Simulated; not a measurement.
**Calculated ¹⁷O NMR of the central transition for ZrO2**

Cell: a measured structure from the Crystallography Open Database (COD), its atoms then relaxed with PBE in this cell.

Space group P2_1/c (No. 14); a = 5.1420, b = 5.2087, c = 5.3099 Å, β = 99.17°.

```csv
site,Wyckoff,site symmetry,x,y,z
Zr,4e,1,0.2768,0.0423,0.2098
O5,4e,1,0.0719,0.3389,0.3392
O9,4e,1,0.4479,0.7581,0.4795
```

One atom of each set is listed.

The numbers come from a DFT calculation (r2SCAN, plane waves and PAW, scalar-relativistic, 500 eV cutoff, Γ-centred 6×6×6 k-points, Fermi–Dirac smearing 0.02 eV).

¹⁷O has I = 5/2 and Q = -25.58 mb (Pyykkö 2018); at 9.4 T its Larmor frequency is ν₀ = 54.3 MHz. Only the quadrupole interaction is simulated: positions count from each site's isotropic chemical shift, and J coupling is left out, as are shift anisotropy and dipolar coupling, which fast spinning averages.

Question: Give C_Q, η, the quadrupolar product P_Q = |C_Q|(1 + η²/3)^½, the second-order isotropic shift and the breadth of the pattern (fast magic-angle spinning) for each O site.

Answer: 

```tsv
site	first shell	C_Q (MHz)	η	P_Q (MHz)	δ_QIS (ppm)	breadth (kHz)
O5	3 Zr at 2.05–2.17 Å	-0.637	0.90	0.718	-1.05	0.127
O9	4 Zr at 2.15–2.25 Å	-0.710	0.84	0.789	-1.27	0.155
```

δ_QIS = −(ν_Q²/30ν₀²)[I(I+1) − 3/4](1 + η²/3) × 10⁶ ppm with ν_Q = 3|C_Q|/[2I(2I−1)]; it falls as 1/B₀² in ppm, and the breadth as 1/B₀ in kHz.

Without spin–orbit coupling (the program notes it for Zr) the gradients can shift by some per cent, and by up to a factor of two, as the program warns.

Hardware: 4 threads of Arm Neoverse V2 (aarch64; 8 cores open to the job, memory cap 8.0 GiB, no GPU), a shared host with a load of 0.6 a core. Wall time 26 s, CPU time 1.7 min, peak memory 1.2 GiB.
